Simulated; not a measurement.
The calculation used DFT PBE, scalar-relativistic, plane waves, PAW. All cells share a 420 eV cutoff and Γ-centred k meshes spaced at most about 0.3 Å⁻¹ (about 0.25 or finer for metals, 2π included). No spin polarisation.

Temperature and zero-point effects are left out.

Compare these two cells of TaMo2C3, each relaxed at this level.

1.

```yaml
crystal:
  lattice:
    - [3.10554, 0.00000, 0.00000]
    - [-1.55277, 2.68948, 0.00000]
    - [0.00000, 0.00000, 7.67600]
  atoms:
    - { symbol: Ta, position: [0.00000, 0.00000, 0.00000] }
    - { symbol: Mo, position: [0.33333, 0.66667, 0.67010] }
    - { symbol: Mo, position: [0.66667, 0.33333, 0.32990] }
    - { symbol: C, position: [0.00000, 0.00000, 0.50000] }
    - { symbol: C, position: [0.33333, 0.66667, 0.16812] }
    - { symbol: C, position: [0.66667, 0.33333, 0.83188] }
```

2.

```yaml
crystal:
  lattice:
    - [2.95629, 0.00000, 0.00000]
    - [-1.47815, 2.56022, 0.00000]
    - [0.00000, 0.00000, 8.54692]
  atoms:
    - { symbol: Ta, position: [0.00000, 0.00000, 0.00000] }
    - { symbol: Mo, position: [0.00000, 0.00000, 0.33521] }
    - { symbol: Mo, position: [0.00000, 0.00000, 0.66479] }
    - { symbol: C, position: [0.33333, 0.66667, 0.17540] }
    - { symbol: C, position: [0.33333, 0.66667, 0.82460] }
    - { symbol: C, position: [0.33333, 0.66667, 0.50000] }
```

Task: Which is lower in energy, and by how much?

Result: Cell 2 is lower, by 58 meV/atom. Cell 1 has Ta and Mo ordered on rock salt sites, space group P-3m1 (No. 164), 10.7 Å³/atom and no gap on its mesh; cell 2 has Ta and Mo ordered on tungsten carbide sites, space group P-6m2 (No. 187), 10.8 Å³/atom and no gap. In cell 1, Ta has 6 C at 2.21 Å, 6 Mo at 3.10 Å and 6 Ta at 3.11 Å; around Mo lie 6 C at 2.18–2.22 Å, 3 Ta at 3.10 Å and 9 Mo at 3.11–3.17 Å; C on a site of symmetry -3m is surrounded by 6 Mo at 2.22 Å; 1 more site not described. In cell 2, Ta has 6 C at 2.27 Å, 2 Mo at 2.87 Å and 6 Ta at 2.96 Å; around Mo lie 6 C at 2.19–2.21 Å, 7 Mo at 2.82–2.96 Å and 1 Ta at 2.87 Å; around C on a site of symmetry 3m lie 3 Mo at 2.19 Å and 3 Ta at 2.27 Å; 1 more site not described. Origin: cell 1, reached from a Materials Project cell; cell 2, invented. The lowest form computed isn't among them: it has space group P6_3/mmc (No. 194), 10.7 Å³/atom and lies 94 meV/atom below the best shown.

These runs have no spin–orbit coupling, which can matter for Ta. Cells relaxed within their symmetry can be saddle points. Some types were kept out of the candidates beforehand, so the set may lack a known form.
